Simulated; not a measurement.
# Si vacancy in LaSi2

Level of theory: PBE, no spin polarisation, scalar-relativistic; plane waves to 420 eV (PAW set soft_2), k-mesh 3×3×3.

The relaxed host crystal (no gap at this level of theory):

```
La Si
1.0
    -2.16564    2.16564    6.95517
     2.16564   -2.16564    6.95517
     2.16564    2.16564   -6.95517
La Si
2 4
Direct
  0.00000 0.00000 0.00000
  0.75000 0.25000 0.50000
  0.41515 0.41515 0.00000
  0.16515 0.66515 0.50000
  0.33485 0.83485 0.50000
  0.58485 0.58485 0.00000
```

Supercell of 30 atoms, rows of the matrix [[-1,-2,-3],[2,-1,1],[-1,1,1]] times the cell vectors; Si vacancy at (0.415, 0.415, 0.000) in fractions of the cell above. Atoms are relaxed at the host's cell, from a start shaken by 0.03 Å near the defect.

Distances from the empty Si site (Å), by shell of the perfect crystal:

```
shell  perfect crystal  relaxed, charge 0
 1 Si             2.36               2.24
 2 Si             2.44               2.34
 2 La             3.16               3.16
 4 La             3.28               3.31
```

| charge | gap of the cell on the mesh (eV) |
| --- | --- |
| 0 | 0.00 |

Formation energy of the neutral defect: 0.37 eV, taking atoms from and to the elements' standard states (no corrections for gases), so it belongs to those chemical potentials alone.

Relaxed cell at charge 0:

```
LaSi2 V_Si charge 0
1.0
    -8.6626   -4.3313    0.0000
    -4.3313    8.6626    0.0000
     6.4969   -2.1656   -6.9552
La Si
10 19
Direct
  0.9998 0.9997 0.9993
  0.6018 0.8027 0.0007
  0.1962 0.5983 0.9986
  0.8027 0.4003 0.9986
  0.3993 0.1981 0.0007
  0.4498 0.3474 0.4989
  0.0495 0.1517 0.4989
  0.6500 0.9496 0.5016
  0.2497 0.7495 0.4989
  0.8520 0.5521 0.5016
  0.1919 0.3872 0.1711
  0.7827 0.1912 0.1675
  0.3852 0.9766 0.1675
  0.9796 0.7841 0.1712
  0.4307 0.1418 0.6707
  0.0373 0.9357 0.6691
  0.6322 0.7336 0.6691
  0.2403 0.5290 0.6707
  0.8341 0.3340 0.6679
  0.2624 0.9620 0.3306
  0.8547 0.7599 0.3296
  0.4753 0.5698 0.3297
  0.0686 0.3688 0.3306
  0.6645 0.1643 0.3285
  0.2146 0.8117 0.8269
  0.8170 0.6160 0.8304
  0.4234 0.4233 0.8465
  0.0138 0.2146 0.8304
  0.6126 0.0153 0.8269
```

Caveats: small supercell, so energies and levels can be off by tenths of an eV; one random start near the defect, so other minima are possible.

Wall-clock times, where recorded: PBE single point (30 atoms), 4.6 s; PBE cell relaxation (6 atoms), 24 s; PBE relaxation (29 atoms), 2.3 min. They ran on 8 threads of Arm Neoverse V2. Launch command: `dft run input.yaml --threads 8 --pin off --max-ram 14336MiB --backend cpu --events-out ev --progress --plain --runs-dir out`. The times give a sense of scale, and aren't a controlled comparison. The machines were shared with other jobs. The program was a development build.
